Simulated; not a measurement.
**Polymorphs of Na4TmSb**

Theory: DFT PBE, scalar-relativistic, plane waves, PAW, and for the lanthanide a 4f-in-core norm-conserving potential. Settings: cutoff 690 eV, Γ-centred meshes spaced at most about 0.3 Å⁻¹, and about 0.25 Å⁻¹ or finer for metals (2π included), Gaussian smearing. No spin polarisation.

Energies over the elements count from the elements' standard structures at the same level, with no fitted energy shifts.

All energies are static (0 K, no zero-point motion). Only the structures computed here compete, so a lower one can exist. Spin–orbit coupling, which can matter for Sb, is left out.

Invented guesses were relaxed alike, and ends that match in structure were merged. ΔE counts from the first row. Coordination counts Na or Tm atoms around Sb (for each partner element, those within 1.25 times its shortest distance or 1.15 times the sum of covalent radii, where it is the nearest in units of that sum or under 1.3; a plus sign parts groups by distance over the sum of covalent radii). The ends were matched against large subsets of the Crystallography Open Database and the Materials Project, so a missing match doesn't prove that a structure is unreported.

```csv
#,reached from,type and space group,atoms,Å³/atom,coordination,ΔE (meV/atom),gap on mesh (eV),in databases
1,TiCrB4 type (P6/mmm),P6/mmm (No. 191),6,28.6,Sb 2+12,0,0.00,no match
2,TbHoAl4 type (F-43m),F-43m (No. 216),6,29.0,Sb 16,266,0.00,no match
3,CaSnF4 type (P4/mmm),P4/mmm (No. 123),6,39.7,Sb 8,404,0.00,no match
4,random cell,P4/mmm (No. 123),6,45.7,Sb 4,507,0.00,no match
```

The lowest: Space group P6/mmm (No. 191), hexagonal, a = 5.625 Å, c = 6.260 Å. Around Na lie 5 Na at 3.10–3.25 Å, 3 Sb at 3.60 Å and 3 Tm at 3.61 Å; Tm has 2 Sb at 3.13 Å and 12 Na at 3.61 Å; Sb is surrounded by 2 Tm at 3.13 Å and 12 Na at 3.60 Å. Its energy over the elements is −0.12 eV/atom. A negative formation energy is needed for stability but isn't enough: competing phases decide. An observed structure of this formula, if there is one, may be missing.

```cif
data_structure
_symmetry_space_group_name_H-M 'P6/mmm'
_symmetry_Int_Tables_number 191
_cell_length_a 5.6248
_cell_length_b 5.6248
_cell_length_c 6.2600
_cell_angle_alpha 90.000
_cell_angle_beta 90.000
_cell_angle_gamma 120.000
_cell_volume 171.52
loop_
_atom_site_label
_atom_site_type_symbol
_atom_site_symmetry_multiplicity
_atom_site_Wyckoff_symbol
_atom_site_fract_x
_atom_site_fract_y
_atom_site_fract_z
_atom_site_occupancy
Na1 Na 4 h 0.33333 0.66667 0.75243 1
Tm1 Tm 1 b 0.00000 0.00000 0.50000 1
Sb1 Sb 1 a 0.00000 0.00000 0.00000 1
```

The second: Space group F-43m (No. 216), cubic, a = 8.861 Å. Na is surrounded by 6 Na at 3.13–3.14 Å, 3 Sb at 3.67 Å and 3 Tm at 3.67 Å; Tm is surrounded by 12 Na at 3.67 Å and 4 Sb at 3.84 Å; around Sb lie 12 Na at 3.67 Å and 4 Tm at 3.84 Å. Counting Na or Tm atoms around Sb, the first has Sb 2+12 and the second has Sb 16. Cells relaxed within their symmetry can be saddle points.

```
Na Tm Sb
1.0
     0.00000    4.43049    4.43049
     4.43049    0.00000    4.43049
     4.43049    4.43049    0.00000
Na Tm Sb
4 1 1
Direct
  0.62479 0.62479 0.12562
  0.62479 0.12562 0.62479
  0.12562 0.62479 0.62479
  0.62479 0.62479 0.62479
  0.00000 0.00000 0.00000
  0.25000 0.25000 0.25000
```

Some structure types and database cells were kept out of the candidates from the start, so a known form may be missing.

The lanthanide is trivalent by construction, without f bands, f moments or other valences. The reference runs of the other elements, and any phases without the lanthanide, used 420 eV, which shifts energies against them by under 10 meV/atom. The lanthanide's reference is the lowest of its hcp, dhcp and fcc cells.
